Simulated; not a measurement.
All numbers below come from DFT PBE, scalar-relativistic, plane waves, PAW. Settings: cutoff 420 eV, Γ-centred meshes spaced at most about 0.3 Å⁻¹ (2π included), Gaussian smearing. No spin polarisation.

All energies are static (0 K, no zero-point motion).

Two forms of Si₂P₃ were relaxed alike.

A. Space group P-3m1 (No. 164), trigonal, a = 3.517 Å, c = 22.422 Å. Around Si on its first site lie 3 P at 2.27 Å and 1 Si at 2.35 Å; Si on its second site is surrounded by 4 Si at 2.25–2.35 Å; around P on its first site lie 3 P at 2.36 Å; P on its second site is surrounded by 3 P at 2.36 Å; P on its third site has 3 Si at 2.27 Å.

B. Space group P-3m1 (No. 164), trigonal, a = 3.497 Å, c = 22.841 Å. Si on its first site is surrounded by 3 P at 2.26 Å and 1 Si at 2.35 Å; Si on its second site has 3 P at 2.26 Å and 1 Si at 2.35 Å; P on its first site has 3 P at 2.35 Å; P on its second site has 3 Si at 2.26 Å; P on its third site is surrounded by 3 Si at 2.26 Å.

Question: Which form is favoured at zero pressure, and by what margin per atom?

Answer: B is lower, by 137 meV/atom. A has space group P-3m1 (No. 164), 24.0 Å³/atom and a gap of 0.15 eV on its mesh; B has space group P-3m1 (No. 164), 24.2 Å³/atom and a gap of 1.10 eV. Counting P atoms around Si (those within 1.25 times the shortest such distance or 1.15 times the sum of covalent radii; a plus sign parts nearer from farther groups; the shortest distance is added where it is long for a bond; a slash parts the counts of unlike sites), A has Si 3/3+3 from 3.9 Å and B has Si 3. A holds Si–Si nets (shortest 2.25 Å) and P–P nets (shortest 2.36 Å); B holds Si–Si pairs (shortest 2.35 Å) and P–P nets (shortest 2.35 Å). Both come from invented guesses.

Weakly bound directions are ill-defined at this level, which has no dispersion term (P-3m1 at 24.0 Å³/atom, P-3m1 at 24.2 Å³/atom), and this can change margins and order among such cells. Kohn–Sham gaps at this level usually fall short of measured ones. Cells relaxed within their symmetry can be saddle points.
